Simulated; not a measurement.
## Lu2Se3: the effect of functional

Lu2Se3:

```
CELL_PARAMETERS angstrom
4.05058 0.00000 0.00000
-2.02529 3.50791 0.00000
0.00000 0.00000 10.60520
ATOMIC_POSITIONS crystal
Lu 0.66667 0.33333 0.17519
Lu 0.33333 0.66667 0.82481
Se 0.66667 0.33333 0.69599
Se 0.33333 0.66667 0.30401
Se 0.00000 0.00000 0.00000
```

The cell was built by a generator and needn't be a form met in nature.

Alike in all runs:

* Program: an electronic-structure code
* Task: band structure
* Potentials or basis: built-in PAW
* k mesh: 6 × 6 × 3
* Occupations: fermi-dirac, width 0.05 eV
* Spin: no spin polarisation

Q: One run gave: gap on the mesh 2.35 eV; pressure -1.0 GPa; largest force 0.19 eV/Å. Which functional did it use?
A. BLYP
B. PBEsol
C. RPBE
D. r2SCAN
E. LDA

A: D.

| functional | cutoff | gap on the mesh (eV) | pressure (GPa) | largest force (eV/Å) |
| --- | --- | --- | --- | --- |
| LDA | 420 eV (not typed: the program's choice for these potentials) | 1.80 | -4.3 | 0.50 |
| PBEsol | 420 eV (not typed: the program's choice for these potentials) | 1.86 | -2.4 | 0.27 |
| RPBE | 420 eV (not typed: the program's choice for these potentials) | 2.02 | 1.8 | 0.16 |
| revPBE | 420 eV (not typed: the program's choice for these potentials) | 2.00 | 1.3 | 0.11 |
| BLYP | 420 eV (not typed: the program's choice for these potentials) | 2.02 | 2.5 | 0.17 |
| r2SCAN | 500 eV (not typed: the program's choice for these potentials) | 2.35 | -1.0 | 0.19 |

Caveats: spin-orbit coupling is left out, which moves the levels of the heavy elements; the PAW data sets come from PBE, with cores solved anew for the run's functional, which leaves a small shift of forces and pressure; this functional lacks dispersion, which binds the layers, so the pressure and a relaxed spacing across them are unreliable (some runs).

A k mesh can miss the band edges.

Runs at the PBE level aren't shown here.

Wall time of the runs with 5 atoms in the input: revPBE band structure, 32 s; RPBE band structure, 33 s; LDA band structure, 33 s; PBEsol band structure, 34 s; BLYP band structure, 53 s; r2SCAN band structure, 56 s. They ran on 2 threads of Arm Neoverse N1. Launch command: `dft run input.yaml --threads 2 --pin off --max-ram 5632MiB --backend cpu --events-out ev --progress --plain --runs-dir out`. The times give a sense of scale, and aren't a controlled comparison. The hosts were shared with other jobs. The program was a development build.
